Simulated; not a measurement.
**Mo2WS6 (P1) at 2 levels of theory**

One geometry, relaxed with PBE; plane waves with PAW potentials, scalar-relativistic. No spin polarisation. Gaps are the least over mesh and band path; pressure is positive in compression.

```
CELL_PARAMETERS angstrom
5.61657 0.00398 -0.00025
2.80855 4.88995 0.00119
1.79767 -0.03385 7.22354
ATOMIC_POSITIONS crystal
Mo 0.82774 0.38778 0.00338
Mo 0.21561 0.61225 0.00336
W 0.44948 0.00008 0.00398
S 0.90175 0.68342 0.78656
S 0.58686 0.31331 0.78656
S 0.22256 0.99845 0.78625
S 0.42399 0.67050 0.23087
S 0.09284 0.33294 0.23086
S 0.77916 0.00128 0.16818
```

```
level  cutoff (eV)  k mesh  gap (eV)  pressure (GPa)
  PBE          420   6×6×4      0.81             0.0
```

Q: What comes out on the same cell with r2SCAN?

A:
```tsv
level	cutoff (eV)	k mesh	gap (eV)	pressure (GPa)
r2SCAN	500	6×6×4	0.91	-1.3
```

Spin-orbit coupling matters for the bands of heavy elements and is left out. The cell holds layers, chains or molecules and no dispersion correction was added, so their binding is poorly described.

Another cell of Mo2WS6 relaxed alike, in P-6m2, lies 182 meV/atom lower, so this cell isn't the stable form at this level.

The structure comes from a generated guess; another structure or a mixture of phases may lie lower.

Wall times with 9 atoms in the input, where recorded: PBE cell relaxation (2 runs), 62 s to 2.5 min each; PBE single point, 2.7 min; r2SCAN single point, 4 min. They ran on 4 threads of Arm Neoverse N1 or Arm Neoverse V2. This isn't a like-for-like benchmark. The hosts were shared with other jobs. The program was a development build.
